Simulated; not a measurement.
# Hf/AlN/Hf: conductance against the thickness of the layer, part 2 of 6

Aim: the conductance of Hf/AlN/Hf junctions as the barrier thickens. Both electrodes are Hf hcp(0001); the barrier is AlN zinc blende(111) (whole bilayers). In the first transport cell, after relaxation, the nearest pair of electrode and barrier is Hf–N at 2.10 Å, along the normal, at the lower face and Hf–Al at 3.26 Å, at a slant, at the upper one. All share a net of side 3.156 Å, which strains the lower electrode by -1.4 % and the barrier by +1.4 %, against typed lattice constants near PBE's. The first steps treat the bulk electrodes alone.

PBE DFT, plane waves, PAW files (the session's first sound run).

So far: Set-up; Layer spacing of the electrode.

## 3. Relaxation

System of this step: Hf/AlN/Hf. The cell holds 14 atoms: 8 Hf, 3 N and 3 Al. Its edges and angles: a = 3.156 Å, b = 3.156 Å, c = 41.860 Å, α = 90.0°, β = 90.0°, γ = 120.0°. Vacuum lies along c.

Tunnelling depends exponentially on distance, so the interfaces are relaxed first. A short slab in vacuum serves: only the barrier and the layers next to it are taken over, and later cells can add or drop layers in the barrier's middle. The dipole correction removes the field that unlike faces would set up across the vacuum.

input.yaml

```yaml
crystal:
  lattice:
    - [3.156, 0.0, 0.0]
    - [-1.578, 2.7331761743, 0.0]
    - [0.0, 0.0, 41.8598914314]
  atoms:
    - { symbol: Hf, position: [0.0, 0.0, 0.1911137303] }
    - { symbol: Hf, position: [0.33333333, 0.66666667, 0.252014584] }
    - { symbol: Hf, position: [0.0, 0.0, 0.3129154377] }
    - { symbol: Hf, position: [0.33333333, 0.66666667, 0.3738162914] }
    - { symbol: "N", position: [0.33333333, 0.66666667, 0.4337782243] }
    - { symbol: Al, position: [0.66666667, 0.33333333, 0.4487972299] }
    - { symbol: "N", position: [0.66666667, 0.33333333, 0.4938542465] }
    - { symbol: Al, position: [0.0, 0.0, 0.5088732521] }
    - { symbol: "N", position: [0.0, 0.0, 0.5539302687] }
    - { symbol: Al, position: [0.33333333, 0.66666667, 0.5689492743] }
    - { symbol: Hf, position: [0.66666667, 0.33333333, 0.6261837086] }
    - { symbol: Hf, position: [0.33333333, 0.66666667, 0.6870845623] }
    - { symbol: Hf, position: [0.66666667, 0.33333333, 0.747985416] }
    - { symbol: Hf, position: [0.33333333, 0.66666667, 0.8088862697] }
kpoints:
  mp_grid: { grid: [8, 8, 1] }
scf:
  occupations: { method: fermi_dirac, width: 0.1 }
  max_iter: 150
hamiltonian:
  xc: pbe
efield:
  axis: 3
  dipole_correction: true
relax:
  f_tol: 0.04
  max_steps: 60
output:
  forces: true
```

Run with:

```console
> dft run input.yaml --threads 4 --pin off --max-ram 12288MiB --backend cpu --events-out ev --progress --plain --runs-dir out
```

Numbers of over 12 decimals in the logs are rounded to 6 here.

The program printed:

```text
[...]
Crystal: 14 atoms, lattice volume = 361.079 Å³
Basis set: ecut = 420 eV, 6955 PW (Γ), exchange–correlation on 48×48×576 points (8 copies of the dense FFT grid, shifted against one another)
Bands: 140, of which v1, the nominal top of the filled ones, is band 116 counted from 1 (115 counted from 0)
Symmetry: 6 space group operations
[...]
k-points: 10 of 64 (time reversal used)
[...]
SCF iter   1: F=—  HF=-128540.091754 eV  |F-HF|=—  |Δ(HF+E_count)|=         —  Δρ=1.26e-2  dr2=1.23e2  ethr=1.77e-3  p=0.024 e·Å  D=1.19e-2 V/Å  ΔV_dip=-0.50 eV  dr2_dipole=1.59e2  V_vac-E_F(+/−)=4.20/4.69 eV  ⟨swp⟩=6.2  Hψ=5228  notcnv=0  defer=22
efield: sawtooth ramp at fractional position 0.9500 (placed from the atoms, in the widest stretch of the axis that holds none; the zero of the levels goes with the place), width 0.1000; the density the first Hamiltonian is built on has a dipole p = 0.024 e·Å; the dipole correction subtracts the counter field D = 1.19e-2 V/Å, which shifts the + side's vacuum level by -0.50 eV against the − side's; the planar-averaged density in the ramp window peaks in size at 8.2e-5 e/Å³
[...]
SCF iter   2: F=—  HF=-128539.651581 eV  |F-HF|=—  |Δ(HF+E_count)|=   4.40e-1  Δρ=4.41e-3  dr2=2.27e0  ethr=1.77e-3  p=-0.007 e·Å  D=-3.73e-3 V/Å  ΔV_dip=0.16 eV  dr2_dipole=1.55e0  V_vac-E_F(+/−)=4.44/4.28 eV  ⟨swp⟩=2.4  Hψ=1757  notcnv=1  defer=39
[...]
SCF iter   7: F=-128539.624475 eV  HF=-128539.624493 eV  |F-HF|=1.84e-5  |Δ(HF+E_count)|=   4.42e-7  Δρ=3.64e-5  dr2=1.74e-5  ethr=1.72e-8  p=-0.001 e·Å  D=-5.14e-4 V/Å  ΔV_dip=0.02 eV  dr2_dipole=7.03e-6  V_vac-E_F(+/−)=4.38/4.36 eV  ⟨swp⟩=3.7  Hψ=5956  notcnv=0
WARN: efield: at this solve's end the planar-averaged density reaches 3.09e-5 e/Å³ inside the ramp window [0.9261, 0.0739] (bound 1e-5 e/Å³); the window's nearer edge stands 4.91 Å from this solve's nearest atom along the axis. Its work functions, free energy, forces, stress, dipole, levels and responses can be off, and this figure does not tell by how much. A short vacuum, a low `basis.ecutwfc` or `basis.ecutrho_ratio` and negative occupations (`scf.occupations.method`) can put density there. See the manual's quickstart, § The vacuum guard
SCF 1 converged in 7 iterations: F = -128539.624475 eV  dr2 = 1.74e-5
[...]
relax step   1: F+E_penalty+E_count = -128539.62447473 eV  Δ(F+E_penalty+E_count) = +0.000e0 eV  max|allowed force component| = 2.192e0 eV/Å  Δτ_max = 0.0000 Å  (7 SCF iters, dr2 threshold 4.00e-5 eV, accepted)
[...]
SCF iter   1: F=—  HF=-128540.598022 eV  |F-HF|=—  |Δ(HF+E_count)|=         —  Δρ=1.02e-2  dr2=3.77e0  ethr=1.65e-3  p=-0.001 e·Å  D=-5.14e-4 V/Å  ΔV_dip=0.02 eV  dr2_dipole=1.09e0  V_vac-E_F(+/−)=4.37/4.35 eV  ⟨swp⟩=1.0  Hψ=5008  notcnv=0  defer=17
efield: sawtooth ramp at fractional position 0.9500 (handed on by an earlier solve), width 0.1000; the density the first Hamiltonian is built on has a dipole p = -0.001 e·Å; the dipole correction subtracts the counter field D = -5.14e-4 V/Å, which shifts the + side's vacuum level by +0.02 eV against the − side's; the planar-averaged density in the ramp window peaks in size at 2.7e-5 e/Å³
[...]
SCF iter   2: F=—  HF=-128540.423758 eV  |F-HF|=—  |Δ(HF+E_count)|=   1.74e-1  Δρ=6.25e-3  dr2=5.51e-1  ethr=1.63e-3  p=-0.001 e·Å  D=-7.05e-4 V/Å  ΔV_dip=0.03 eV  dr2_dipole=9.20e-2  V_vac-E_F(+/−)=4.35/4.32 eV  ⟨swp⟩=3.1  Hψ=2751  notcnv=0  defer=19
[...]
SCF iter   7: F=-128540.357541 eV  HF=-128540.357553 eV  |F-HF|=1.20e-5  |Δ(HF+E_count)|=   4.06e-5  Δρ=5.52e-5  dr2=2.30e-5  ethr=4.31e-8  p=-0.001 e·Å  D=-5.24e-4 V/Å  ΔV_dip=0.02 eV  dr2_dipole=1.94e-6  V_vac-E_F(+/−)=4.38/4.36 eV  ⟨swp⟩=4.2  Hψ=6281  notcnv=0
[...]
SCF 2 converged in 7 iterations: F = -128540.357541 eV  dr2 = 2.30e-5
[...]
relax step   2: F+E_penalty+E_count = -128540.35754087 eV  Δ(F+E_penalty+E_count) = -7.331e-1 eV  max|allowed force component| = 1.114e0 eV/Å  Δτ_max = 0.1964 Å  (7 SCF iters, dr2 threshold 1.00e-4 eV, accepted)
SCF iter   1: F=—  HF=-128540.915606 eV  |F-HF|=—  |Δ(HF+E_count)|=         —  Δρ=1.71e-2  dr2=1.35e1  ethr=3.10e-3  p=-0.001 e·Å  D=-5.24e-4 V/Å  ΔV_dip=0.02 eV  dr2_dipole=1.51e0  V_vac-E_F(+/−)=4.40/4.38 eV  ⟨swp⟩=5.0  Hψ=3851  notcnv=0  defer=25
[...]
SCF iter   7: F=-128540.433007 eV  HF=-128540.433021 eV  |F-HF|=1.40e-5  |Δ(HF+E_count)|=   1.56e-5  Δρ=6.21e-5  dr2=3.02e-5  ethr=3.35e-8  p=-0.001 e·Å  D=-4.80e-4 V/Å  ΔV_dip=0.02 eV  dr2_dipole=2.87e-6  V_vac-E_F(+/−)=4.36/4.34 eV  ⟨swp⟩=3.5  Hψ=6320  notcnv=0
[...]
SCF 3 converged in 7 iterations: F = -128540.433007 eV  dr2 = 3.02e-5
relax step   3: F+E_penalty+E_count = -128540.43300659 eV  Δ(F+E_penalty+E_count) = -7.547e-2 eV  max|allowed force component| = 1.833e0 eV/Å  Δτ_max = 0.1934 Å  (7 SCF iters, dr2 threshold 7.76e-5 eV, accepted)
[...]
relax step   4: F+E_penalty+E_count = -128540.53337790 eV  Δ(F+E_penalty+E_count) = -1.004e-1 eV  max|allowed force component| = 5.971e-1 eV/Å  Δτ_max = 0.0814 Å  (7 SCF iters, dr2 threshold 1.00e-4 eV, accepted)
[...]
relax step   5: F+E_penalty+E_count = -128540.54366296 eV  Δ(F+E_penalty+E_count) = -1.029e-2 eV  max|allowed force component| = 8.127e-2 eV/Å  Δτ_max = 0.0250 Å  (6 SCF iters, dr2 threshold 3.78e-5 eV, accepted)
SCF iter   1: F=—  HF=-128540.544064 eV  |F-HF|=—  |Δ(HF+E_count)|=         —  Δρ=2.91e-4  dr2=3.08e-3  ethr=1.65e-5  p=-0.001 e·Å  D=-3.58e-4 V/Å  ΔV_dip=0.02 eV  dr2_dipole=9.00e-4  V_vac-E_F(+/−)=4.37/4.36 eV  ⟨swp⟩=2.1  Hψ=1787  notcnv=0  defer=35
[...]
SCF iter   7: F=-128540.543973 eV  HF=-128540.543973 eV  |F-HF|=2.16e-8  |Δ(HF+E_count)|=   1.07e-8  Δρ=1.01e-6  dr2=1.87e-8  ethr=4.31e-11  p=-0.001 e·Å  D=-3.50e-4 V/Å  ΔV_dip=0.01 eV  dr2_dipole=6.80e-9  V_vac-E_F(+/−)=4.37/4.35 eV  ⟨swp⟩=5.0  Hψ=5247  notcnv=0
[...]
SCF 6 converged in 7 iterations: F = -128540.543973 eV  dr2 = 1.87e-8
relax step   6: F+E_penalty+E_count = -128540.54397315 eV  Δ(F+E_penalty+E_count) = -3.102e-4 eV  max|allowed force component| = 2.827e-2 eV/Å  Δτ_max = 0.0045 Å  (7 SCF iters, accepted)
SCF converged after 7 iterations
Free energy (F): -128540.543973 eV
[...]
Internal energy: -128540.207808 eV  (E = F + TS)
E sigma→0 (E₀):  -128540.375890 eV
Entropy (-TS):   -0.336165 eV (-24.012 meV/atom)
Fermi energy:    10.087960 eV
Dipole field:    D = -0.000268 V/Å  (p = -0.000535 e·Å, saw-weighted, corrected)
Work function:   Φ+ = 4.3670 eV   Φ− = 4.3561 eV
Levels:          The Fermi level and band energies are counted from a zero that moves with the ramp; work functions are not
Vacuum region:   at the solve's end the planar-averaged density reaches 3.71e-5 e/Å³ inside the ramp window [0.9261, 0.0739] (bound 1e-5 e/Å³)
[...]
--- Forces (eV/Å), atoms counted from 1 ---
  atom   1  Hf    -0.00000000    -0.00000000    -0.00066210
  atom   2  Hf     0.00000000     0.00000000     0.00163691
  atom   3  Hf    -0.00000000    -0.00000000     0.00359272
  atom   4  Hf     0.00000000     0.00000000    -0.00698654
  atom   5  N     -0.00000000    -0.00000000    -0.01064353
  atom   6  Al     0.00000000     0.00000000     0.02826890
  atom   7  N     -0.00000000    -0.00000000    -0.02350164
  atom   8  Al     0.00000000     0.00000000     0.00893777
  atom   9  N     -0.00000000    -0.00000000    -0.00680141
  atom  10  Al     0.00000000     0.00000000     0.00585902
  atom  11  Hf     0.00000000     0.00000000     0.00100999
  atom  12  Hf    -0.00000000    -0.00000000    -0.00119025
  atom  13  Hf     0.00000000     0.00000000     0.00127806
  atom  14  Hf    -0.00000000    -0.00000000    -0.00086557
  max |Σ_I F_I| component: 6.77e-5 eV/Å
--- Relaxed structure (6 steps of the walk, 6 accepted, 0 SCFs on fresh bases) ---
  F+E_penalty+E_count = -128540.54397315 eV   max|allowed force component| = 2.827e-2 eV/Å
  atoms:
    - { symbol: Hf, position: [2.1586684834959808e-17, -2.1902359367624837e-17, 0.195002] }
    - { symbol: Hf, position: [0.333333, 0.666667, 0.252924] }
[...]
- { symbol: Hf, position: [0.333333, 0.666667, 0.379122] }
    - { symbol: N, position: [0.333333, 0.666667, 0.429210] }
    - { symbol: Al, position: [0.666667, 0.333333, 0.443686] }
    - { symbol: N, position: [0.666667, 0.333333, 0.489079] }
    - { symbol: Al, position: [9.050884017449855e-18, -2.1902359367624828e-17, 0.504249] }
    - { symbol: N, position: [9.551607877448557e-18, -2.1902359367624825e-17, 0.549646] }
    - { symbol: Al, position: [0.333333, 0.666667, 0.566048] }
    - { symbol: Hf, position: [0.666667, 0.333333, 0.630717] }
    - { symbol: Hf, position: [0.333333, 0.666667, 0.689537] }
    - { symbol: Hf, position: [0.666667, 0.333333, 0.753358] }
    - { symbol: Hf, position: [0.333333, 0.666667, 0.810799] }
```

The job ended after 74 s (4 threads of Arm Neoverse V1, shared host; peak memory 1.4 GiB).

Relaxation path:

```
step  energy less that of the first step (eV)  largest force component (eV/Å)
   1                                   0.0000                          2.1921
   2                                  -0.7331                          1.1144
   3                                  -0.8085                          1.8330
   4                                  -0.9089                          0.5971
   5                                  -0.9192                          0.0813
   6                                  -0.9195                          0.0283
```

The run keeps the 6 symmetry operations that it works with, so distortions that break them were not tested.

The atoms that moved most (Å):

```
atom     dx     dy      dz  length
Hf13  0.000  0.000   0.225   0.225
 Hf4  0.000  0.000   0.222   0.222
 Al6  0.000  0.000  -0.214   0.214
  N7  0.000  0.000  -0.200   0.200
 Al8  0.000  0.000  -0.194   0.194
  N5  0.000  0.000  -0.191   0.191
Hf11  0.000  0.000   0.190   0.190
  N9  0.000  0.000  -0.179   0.179
```

The relaxed structure:

```cif
data_structure
_symmetry_space_group_name_H-M 'P 1'
_symmetry_Int_Tables_number 1
_cell_length_a 3.1560
_cell_length_b 3.1560
_cell_length_c 41.8599
_cell_angle_alpha 90.000
_cell_angle_beta 90.000
_cell_angle_gamma 120.000
_cell_volume 361.08
loop_
_atom_site_label
_atom_site_type_symbol
_atom_site_fract_x
_atom_site_fract_y
_atom_site_fract_z
_atom_site_occupancy
Hf1 Hf 0.00000 0.00000 0.19500 1
Hf2 Hf 0.33333 0.66667 0.25292 1
Hf3 Hf 0.00000 0.00000 0.31480 1
Hf4 Hf 0.33333 0.66667 0.37912 1
N5 N 0.33333 0.66667 0.42921 1
Al6 Al 0.66667 0.33333 0.44369 1
N7 N 0.66667 0.33333 0.48908 1
Al8 Al 0.00000 0.00000 0.50425 1
N9 N 0.00000 0.00000 0.54965 1
Al10 Al 0.33333 0.66667 0.56605 1
Hf11 Hf 0.66667 0.33333 0.63072 1
Hf12 Hf 0.33333 0.66667 0.68954 1
Hf13 Hf 0.66667 0.33333 0.75336 1
Hf14 Hf 0.33333 0.66667 0.81080 1
```

This step gave:

- free energy: -128540.5440 eV
- Fermi energy: 10.09 eV

The largest force component on a free atom ends at 0.028 eV/Å. At one or more of this run's solves the program warned of density in the dipole ramp over its bound, where dipole, forces and levels can be off.

[end of part 2 of 6]

[Logs are printed without paths, hosts, clocks, repeated set-up lines and the standing remarks that a program may print on its own settings, such as how far it seeks lower states.]

[Hosts, paths, dates, database ids (printed as entryN), source tags and the programs' standing remarks are cut or masked in the printed files.]
